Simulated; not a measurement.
# AlGaAs2: the cost of one run

Computed with an electronic-structure code (DFT PBE, scalar-relativistic, plane waves, PAW, unless a step's input says otherwise).

1 further run of the same task is left out (it didn't finish).

### Step 1. The structure to begin with

Symmetry: P3m1, No. 156, trigonal system. Conventional cell: a = 4.046 Å, b = 4.046 Å, c = 6.660 Å, α = 90.00°, β = 90.00°, γ = 120.00°. Around Al (site symmetry 3m) lie 4 As at 2.48 to 2.49 Å. Ga (site symmetry 3m) has 4 As at 2.49 Å as nearest neighbours. As (site symmetry 3m) is surrounded by 3 Al at 2.48 Å and 1 Ga at 2.49 Å. Around As (site symmetry 3m) lie 3 Ga at 2.49 Å and 1 Al at 2.49 Å.

As a file:

```cif
data_structure
_symmetry_space_group_name_H-M 'P 1'
_symmetry_Int_Tables_number 1
_cell_length_a 4.0457
_cell_length_b 4.0457
_cell_length_c 6.6596
_cell_angle_alpha 90.000
_cell_angle_beta 90.000
_cell_angle_gamma 120.000
_cell_volume 94.40
loop_
_atom_site_label
_atom_site_type_symbol
_atom_site_fract_x
_atom_site_fract_y
_atom_site_fract_z
_atom_site_occupancy
Al1 Al 0.00000 0.00000 0.49881 1
Ga1 Ga 0.66667 0.33333 0.00077 1
As1 As 0.66667 0.33333 0.37536 1
As2 As 0.00000 0.00000 0.87306 1
```

The start is the relaxed end of an invented cell (made as: elements ordered on the sites of the GaAs type, Al/Ga on Ga (P3m1, No. 156)), taken up again for a closer look.

### Step 2. The guess as it stands, on a coarse mesh

input.yaml

```yaml
crystal:
  lattice:
    - [4.0456759, 0.0, 0.0]
    - [-2.022838, 3.5036581, 0.0]
    - [0.0, 0.0, 6.659586]
  atoms:
    - { symbol: Al, position: [0.0, 0.0, 0.498812] }
    - { symbol: Ga, position: [0.6666667, 0.3333333, 0.000771] }
    - { symbol: As, position: [0.6666667, 0.3333333, 0.375359] }
    - { symbol: As, position: [0.0, 0.0, 0.873058] }
basis:
  ecutwfc: 420
kpoints:
  mp_grid: { grid: [6, 6, 4] }
hamiltonian:
  xc: pbe
scf:
  occupations: { method: gaussian, width: 0.1 }
  lower_state_search: "off"
output:
  forces: true
  stress: true
  eigenvalues: true
```

Command:

```
> dft run input.yaml --threads 1 --pin off --max-ram 3072MiB --backend cpu --events-out ev --progress --plain --runs-dir out
```

Q: Estimate wall time and peak memory on 1 thread of Intel Xeon Platinum 8488C (Sapphire Rapids), shared host.

About 4 s, with a peak of 0.41 GiB.
